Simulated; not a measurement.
This trial cell of MoSeS was written down by chemical analogy (R3m, No. 160). Its size is a guess.

```
Mo Se S
1.0
     1.62500    0.93819    7.28000
    -1.62500    0.93819    7.28000
     0.00000   -1.87639    7.28000
Mo Se S
1 1 1
Direct
  0.00000 0.00000 0.00000
  0.41100 0.41100 0.41100
  0.26300 0.26300 0.26300
```

These are results of an electronic-structure code, DFT PBE, scalar-relativistic, plane waves, PAW, not measurements. Cutoff 420 eV, Gaussian smearing, Γ-centred meshes. Cell and atoms relax first on a coarse mesh, the cell is then made exact in the group found at 0.06 to 0.08 Å, and last on a converged mesh; the steps can't lower the symmetry of their start. Collinear spin, starting moments Mo 1.0 μB; the moments died out early, so the last step has no spin.

A guess keeps its type if space group and coordination stay and the shape of the cell changes little (axis ratios within about 15 %, angles within 6°); the volume may change.

**Question.** Will the relaxed cell still be of the starting type?

**Answer.** It keeps its type. The symmetry stays R3m (No. 160). The volume per atom grows by 1.0 %, from 22.2 to 22.4 Å³. The shortest distance stays 2.42 Å (Mo–S). The ratio c/a of the conventional cell changes by a factor of 1.01. Counting neighbours within 15 % of an atom's shortest distance, the start has Mo 6, S 3, Se 3 and the end Mo 6, S 3, Se 3.

The zero of energy is the elements' standard structures at the same level; no fitted shifts are applied.

**Question.** At what energy does it end?

**Answer.** −0.781 eV/atom. Whether it is stable depends on the other phases of the system, which aren't compared here.

The last run used a 12×12×12 mesh for its 3-atom cell and Gaussian smearing of 0.02 eV. Weakly bound directions are ill-defined at this level, which has no dispersion term. The reference forms of S and Se are held partly by dispersion forces, which this level lacks. A later test with randomly moved atoms came back to the same energy, though modes that don't fit the test's cell weren't probed.

Timing: of two of the runs behind this (PBE cell relaxation; inputs of 3 atoms), the shorter took 17 s of wall time and the longer 1.9 min, on one thread of Intel Xeon Gold 6455B (Sapphire Rapids). Launch command: `dft run input.yaml --threads 1 --pin off --max-ram 2560MiB --backend cpu --events-out ev --progress --plain --runs-dir out`. The hosts were shared with other jobs. The program was a development build.
